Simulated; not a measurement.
Method: DFT PBE, scalar-relativistic, plane waves, PAW. All cells share a 420 eV cutoff and Γ-centred k meshes spaced at most about 0.3 Å⁻¹ (about 0.25 or finer for metals, 2π included). No spin polarisation.

Each guess is relaxed in cell and atoms at zero pressure, on a coarse mesh first where it starts far from rest and then on a converged one. The steps can't lower the symmetry of the start, but it can rise. Energies are static (0 K, no zero-point motion).

Two unrelaxed guesses for Li₂B:

Guess 1.

Space group Immm (No. 71). a = 2.320 Å, b = 3.306 Å, c = 6.956 Å, α = 90.00°, β = 90.00°, γ = 90.00°
| atom | site | symmetry | x | y | z |
| --- | --- | --- | --- | --- | --- |
| Li | 4i | mm2 | 0.5000 | 0.5000 | 0.8530 |
| B | 2a | mmm | 0.0000 | 0.0000 | 0.0000 |

Guess 2.

Space group I4/mcm (No. 140). a = 5.810 Å, b = 5.810 Å, c = 4.563 Å, α = 90.00°, β = 90.00°, γ = 90.00°
| atom | site | symmetry | x | y | z |
| --- | --- | --- | --- | --- | --- |
| Li | 8h | m.2m | 0.1514 | 0.3486 | 0.5000 |
| B | 4a | 422 | 0.0000 | 0.0000 | 0.7500 |

Problem. Which guess leads to the lower structure, and by how much?

Solution. Guess 2 ends lower, by 0.37 eV/atom. Guess 1: Immm at 8.9 Å³/atom → Immm at 9.3 Å³/atom; Guess 2: I4/mcm at 12.8 Å³/atom → I4/mcm at 11.1 Å³/atom. Counting B atoms around Li (those within 1.25 times the shortest such distance or 1.15 times the sum of covalent radii; the shortest distance is added where it is long for a bond), the end of guess 1 has Li 5 and the end of guess 2 has Li 4 from 2.5 Å. The end of guess 2 holds B–B chains (shortest 1.63 Å); in the end of guess 1 the shortest B–B distance is 2.09 Å, near bonding range too. End of guess 1. Conventional cell: a = 2.085 Å, b = 3.770 Å, c = 7.099 Å. Around Li lie 3 Li at 2.09–2.20 Å, 5 B at 2.42–2.45 Å and 4 Li at 2.54 Å; B is surrounded by 2 B at 2.09 Å and 10 Li at 2.42–2.45 Å. End of guess 2. Conventional cell: a = 6.393 Å, c = 3.262 Å. Li is surrounded by 2 Li at 2.32 Å, 4 B at 2.54 Å, 4 Li at 2.60 Å and 1 Li at 2.87 Å; around B lie 2 B at 1.63 Å and 8 Li at 2.54 Å.

Ends held by symmetry can be saddle points. Even the lowest of the cells shown lies +0.04 eV/atom against the elements. Some structure types and database cells were kept out of the candidates from the start, so a known form may be missing.
